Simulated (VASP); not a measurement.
Runs of VASP 6.6.1 on GdSe. It takes space group F-43m (No. 216, cubic). The conventional cell has a = 6.376 Å, b = 6.376 Å, c = 6.376 Å, α = 90.00°, β = 90.00°, γ = 90.00°. Gd (site symmetry -43m) is surrounded by 4 Se at 2.76 Å. Around Se (site symmetry -43m) lie 4 Gd at 2.76 Å. The cell comes from a database or a generator and needn't be the stable form of this composition.

| spin | U | fixed moment (μB) | gap on the mesh (eV) | pressure (GPa) | moment (μB) |
| --- | --- | --- | --- | --- | --- |
| collinear, random start | Gd f U = 2 eV | - | none | 0.6 | 7.55 |
| off | Gd f U = 4 eV | - | 0.18 | (a) | - |
| collinear, ferromagnetic start | Gd f U = 4 eV | - | none | 0.5 | 7.55 |
| collinear, random start | Gd f U = 4 eV | - | none | 0.5 | 7.55 |
| collinear, ferromagnetic start | Gd f U = 4 eV | 4 | - | 1.8 | 4.00 |
| collinear, ferromagnetic start | Gd f U = 2 eV | 4 | - | 1.8 | 4.00 |

Alike in all rows: task single point; level PBEsol+U; potentials or basis VASP PAW PBE potentials, release 64 (Gd, Se); cell as given; k mesh 5 × 5 × 5; cutoff (eV) 520; smearing gaussian 0.05 eV.

**Question.** Fill in the values left out.

**Answer.** (a) 4.2.

Caveats: the PAW data sets were made with another functional, which shifts forces and pressure a little; spin-orbit coupling is left out, which moves the levels of the heavy elements; a cell with one magnetic atom can't hold antiferromagnetic order, which such compounds often take (some runs); the moment is held away from its start (some runs); the total moment is fixed, so each spin has its own Fermi level (some runs); an odd mesh through Γ misses points on the zone boundary, where band edges often lie (some runs).

A k mesh can miss the band edges, and the runs leave out spin-orbit coupling on Gd, Se.

A gap of «none» marks a metal or a gap under the smearing width.

Timing: 6 timed runs behind this (PBEsol+U single point; inputs of 2 atoms) took 33 to 71 s of wall time each (median 39 s), on one MPI rank of Intel Xeon 6975P-C (Granite Rapids). Launch command: `mpirun -np 1 vasp_std > vasp.out`. The hosts were shared with other jobs, which can slow a run.
